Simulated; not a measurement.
## Ba started on a Si site in β-Si3N4, 42 atoms, charge +1 (first site at 0.232, 0.406, 0.417 in fractions of the cell)

All numbers come from an electronic-structure code (PAW, plane waves, no spin–orbit coupling) at the single k point (¼, ¼, ¼) without its symmetry partners. The atoms were relaxed with PBEsol in a fixed cell; other functionals are single points on those atoms unless said otherwise. The valence top and gap of the host come from its small cell on a dense mesh, with the band extrema sought between the mesh points, lined up by the mean potential, PBEsol gap 4.19 eV, HSE06 gap 5.76 eV. The charge correction uses an assumed dielectric constant of 8.

Relaxed structure:

```
CELL_PARAMETERS angstrom
7.62472 0.00000 0.00000
-3.81236 6.60320 0.00000
0.00000 0.00000 8.73130
ATOMIC_POSITIONS crystal
Si 0.17043 0.75338 0.08199
Si 0.09466 0.79827 0.41689
Si 0.17075 0.75361 0.75223
Si 0.22564 0.38821 0.07874
Si 0.22514 0.38778 0.75551
Si 0.58472 0.80629 0.07955
Si 0.75381 0.93162 0.41729
Si 0.58497 0.80631 0.75498
Si 0.81882 0.21509 0.24300
Si 0.81849 0.21512 0.59141
Si 0.81872 0.21759 0.91721
Si 0.75178 0.57341 0.24279
Si 0.75243 0.57377 0.59132
Si 0.76421 0.57807 0.91705
Si 0.40706 0.17841 0.23595
Si 0.40655 0.17862 0.59788
Si 0.39899 0.15846 0.91697
Ba 0.28952 0.54822 0.41730
N 0.32480 0.64945 0.08749
N 0.36028 0.89894 0.41720
N 0.32488 0.64926 0.74744
N 0.66524 0.31881 0.25607
N 0.66490 0.31905 0.57799
N 0.65947 0.31810 0.91716
N 0.33121 0.01255 0.08376
N 0.30031 0.05121 0.41695
N 0.33134 0.01269 0.75017
N 0.96611 0.29324 0.08178
N 0.92529 0.20362 0.41728
N 0.96574 0.29357 0.75265
N 0.69261 0.65440 0.07910
N 0.73922 0.69264 0.41716
N 0.69274 0.65436 0.75497
N 0.67313 0.95219 0.23887
N 0.67300 0.95218 0.59563
N 0.66168 0.95472 0.91730
N 0.01539 0.68337 0.24431
N 0.01600 0.68350 0.58961
N 0.02540 0.68680 0.91706
N 0.32563 0.33777 0.22811
N 0.32302 0.33641 0.60553
N 0.28540 0.30540 0.91705
```

Chemical potentials μ are those of reference phases of the elements at zero temperature by the same functional (the usual solids, diamond for C, grey Sn, and the molecules H2, N2, O2, F2, Cl2, Br2 and S8).

| functional | E(defect) − E(host) − Σ nμ + q·E_VBM (eV) | monopole (eV) | alignment (eV) | formation energy at E_F = VBM (eV) | moment (μB) | wall time, shared host |
| --- | --- | --- | --- | --- | --- | --- |
| PBEsol | 7.84 | 0.33 | 0.43 | 8.60 | 1.0 | 2.2 min on 7 threads of Neoverse-V2 (relaxation) |

(1) Estimate the formation energy and moment that HSE06 gives on these atoms.

HSE06 one-electron levels near the gap (the ten most localised at most), from the host's valence top, not corrected for the charge's images:

```tsv
level (eV)	spin	filling	atoms sharing it	element of the atom with most weight
-0.27	down	1.00	8.6	N
-0.26	up	1.00	8.3	N
-0.11	up	1.00	8.2	N
-0.09	down	1.00	8.7	N
2.17	down	0.00	2.6	N
4.71	up	0.00	7.7	Si
4.71	down	0.00	7.7	Si
5.85	up	0.00	16.6	spread
5.85	down	0.00	16.6	spread
```

PBEsol tends to spread a hole over several anions where a hybrid would trap it on one, and single points on PBEsol atoms lack that distortion.

All elements are taken at their own reference at once; growth conditions shift these energies, within the limits that competing phases set.

One k point and a cell of this size can leave errors of several tenths of an eV in such numbers.

Answers

(1) 8.50 eV at E_F = VBM (7.69 eV before the monopole term 0.33 eV and the alignment 0.48 eV), moment 1.0 μB.
